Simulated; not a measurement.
These are results of DFT PBE, scalar-relativistic, plane waves, PAW, not measurements. Settings: cutoff 420 eV, Γ-centred meshes spaced at most about 0.3 Å⁻¹, and about 0.25 Å⁻¹ or finer for metals (2π included), Gaussian smearing. Spin is collinear in cells that carry moments; the others ran without spin or lost their moments.

These are static total energies at zero pressure.

Two forms of Nb₂SnTe₃ were relaxed alike.

A. (parallel moments up to 0.7 μB)

```
CELL_PARAMETERS angstrom
4.26080 0.00000 0.00000
0.00000 4.26080 0.00000
0.00000 0.00000 8.00170
ATOMIC_POSITIONS crystal
Nb 0.00000 0.50000 0.74710
Nb 0.50000 0.00000 0.25290
Sn 0.00000 0.00000 0.00000
Te 0.50000 0.50000 0.00000
Te 0.00000 0.50000 0.37350
Te 0.50000 0.00000 0.62650
```

B. (no moments)

```
CELL_PARAMETERS angstrom
7.67248 0.00000 0.00000
-3.83624 6.64456 0.00000
0.00000 0.00000 3.42146
ATOMIC_POSITIONS crystal
Nb 0.33333 0.66667 0.00000
Nb 0.66667 0.33333 0.00000
Sn 0.00000 0.00000 0.00000
Te 0.50000 0.00000 0.50000
Te 0.50000 0.50000 0.50000
Te 0.00000 0.50000 0.50000
```

Question: Which is lower in energy, and by how much?

Answer: A is lower, by 232 meV/atom. A has space group P-4m2 (No. 115), 24.2 Å³/atom and no gap on its mesh; B has space group P6/mmm (No. 191), 29.1 Å³/atom and no gap. Counting Te atoms around Nb and Sn (those within 1.25 times the shortest such distance or 1.15 times the sum of covalent radii, 1.27 where that leaves under three; a plus sign parts nearer from farther groups; the shortest distance is added where it exceeds 1.18 times the sum of covalent radii), A has Nb 7, Sn 4+4 and B has Nb 6, Sn 12 from 4.2 Å. Their magnetic states differ too, which can make part of the margin. The denser one is the lower, and pressure would at first widen the difference. Even the lower one lies +0.06 eV/atom against the reference forms of the elements (uncorrected), so neither is stable at this level. Both come from invented guesses.

These runs have no spin–orbit coupling, which can matter for Te. Another magnetic order may lie lower. Cells relaxed within their symmetry can be saddle points.
